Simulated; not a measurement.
# Phonons of NaFeO2-type KYSe2

Level of theory: DFT, PBEsol, scalar-relativistic, no spin polarisation; plane waves to 420 eV with PAW datasets, Gaussian smearing of 0.05 eV; PAW files: the program's generated set soft_2.

```
K Y Se
1.0
     2.07323    1.19698    7.54991
    -2.07323    1.19698    7.54991
     0.00000   -2.39396    7.54991
K Y Se
1 1 2
Direct
  0.50000 0.50000 0.50000
  0.00000 0.00000 0.00000
  0.26435 0.26435 0.26435
  0.73565 0.73565 0.73565
```

The start was a prototype's sites filled with these elements, not a measured cell.

Force constants come from finite displacements in a 2×2×2 supercell (the unit cell's 6×6×6 k-mesh, folded to it); the long-range dipole term is included. Points in reciprocal vectors of this cell: Γ = (0.000, 0.000, 0.000), T = (0.500, 0.500, 0.500), H2 = (0.817, 0.183, 0.500), H0 = (0.500, -0.183, 0.183), L = (0.500, 0.000, 0.000), S0 = (0.342, -0.342, 0.000), S2 = (0.658, 0.000, 0.342), F = (0.500, 0.000, 0.500).

Frequencies at the named points (cm⁻¹, imaginary ones negative):
```tsv
point	ω (cm⁻¹)
Γ	0 0 0 101 101 127 127 146 146 161 176 230
T	39 39 64 85 85 126 135 135 144 144 193 229
H2	78 98 99 108 126 128 132 144 149 159 173 180
H0	78 98 99 108 126 128 132 144 149 159 173 180
L	82 84 92 117 119 122 135 145 146 155 167 202
S0	78 98 100 107 127 130 131 145 147 160 174 179
S2	78 98 100 107 127 130 131 145 147 160 174 179
F	70 72 106 107 121 124 131 147 149 161 161 206
```

Problem. Is the structure dynamically stable along this path, and where does the spectrum end?

Solution. Yes: no branch is imaginary beyond numerical noise. The highest frequency is 230 cm⁻¹, at Γ. Points that don't fit the supercell are interpolated. At Γ the polar modes depend on the direction of approach; the table gives the limit along the path's first leg.

Problem. What does the harmonic approximation give for the vibrational free energy, entropy and heat capacity?

Solution. Zero-point energy 23.9 meV/atom.
```
T (K)  F_vib (meV/atom)  S (J/K per mole of atoms)  C_V (J/K per mole of atoms)
  100              18.2                       14.6                         18.7
  200              -5.1                       29.3                         23.1
  300             -40.8                       38.9                         24.1
  400             -84.9                       45.9                         24.5
  500            -135.4                       51.4                         24.6
  600            -191.0                       55.9                         24.7
  700            -251.0                       59.7                         24.8
  800            -314.6                       63.0                         24.8
  900            -381.5                       65.9                         24.8
 1000            -451.2                       68.6                         24.9
```

The highest mode, 230 cm⁻¹, is worth 330 K. At 300 K the heat capacity has reached 97 % of the classical limit 3R = 24.9 J/K per mole of atoms: a mode at k_BT already holds 92 % of its classical share, and one at 1.5 k_BT 83 %.

Cost: 7.9 min on 4 threads of Arm Neoverse V1, with other jobs on the host, peak memory 5.4 GiB.

